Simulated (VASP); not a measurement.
Wanted: the native input for a VASP 6.6.1 run.

- Task: single point
- Functional: PBE
- Potentials or basis: VASP PAW PBE potentials, release 64 (Ga_d, N)
- Cutoff: 520 eV
- k mesh: 8 × 6 × 1
- Occupations: gaussian, width 0.03 eV
- Spin: no spin polarisation
- Dipole correction: yes
- Further INCAR settings: ALGO = Fast; EDIFF = 1e-06; NBANDS = 66

The structure of GaN lies in POSCAR:

```
GaN
1.0
    3.1900000000      0.0000000000      0.0000000000
    0.0000000000      5.1900000000      0.0000000000
    0.0000000000      0.0000000000     20.4461000000
Ga N
6 6
Direct
    0.5000000000     -0.0267166387      0.3536091694
    1.0000000000      0.5076464372      0.3798120974
    1.0000000000      0.0035562975      0.4804318733
    0.5000000000      0.5035562999      0.5195664859
    0.5000000000      0.0076464541      0.6201862810
    1.0000000000      0.4732833529      0.6463892000
    0.5000000000      0.6257974956      0.3395255129
    1.0000000000      0.1317317205      0.3852941715
    1.0000000000      0.6269846711      0.4763036547
    0.5000000000      0.1269846724      0.5236947096
    0.5000000000      0.6317317144      0.6147041976
    1.0000000000      0.1257975230      0.6604728650
```

The cell was built by a generator and needn't be a form met in nature.

The input as run:

INCAR

```
SYSTEM = GaN
ALGO     = Fast           ! electronic algorithm
DIPOL    = 0.5 0.5 0.500
EDIFF    = 1E-6           ! SCF threshold, eV
ENCUT    = 520            ! plane-wave cutoff, eV
GGA      = PE             ! functional
IDIPOL   = 3            
ISIF     = 2              ! what is computed and relaxed
ISMEAR   = 0              ! smearing method
LASPH    = .TRUE.         ! aspherical terms in the spheres
LCHARG   = .TRUE.         ! write CHGCAR
LDIPOL   = .TRUE.       
LELF     = .TRUE.         ! ELF
LREAL    = .FALSE.        ! projectors in reciprocal space
LVACPOTAV= .TRUE.       
LVHAR    = .TRUE.       
LWAVE    = .FALSE.        ! write WAVECAR
NBANDS   = 66             ! bands
NELM     = 100            ! most SCF steps
PREC     = Accurate       ! precision mode
SIGMA    = 0.03           ! smearing width, eV
```

KPOINTS

```
k-points
0
G
  8 6 1
  0 0 0
```

Potentials or basis: VASP PAW PBE potentials, release 64 (Ga_d, N).

The run is started by

```console
$ cat potpaw_PBE.64/Ga_d/POTCAR potpaw_PBE.64/N/POTCAR > POTCAR
$ mpirun -np 1 vasp_std > vasp.out
```

Results of the run:

* Largest force: 0.023 eV/Å
* Band gap on the k mesh: 1.51 eV, direct
* Ionisation potential of the upper face: 5.68 eV

Run time: 8.6 min on 1 thread of AMD EPYC 9R45 (Zen 5) (shared host), peak memory 0.53 GiB.
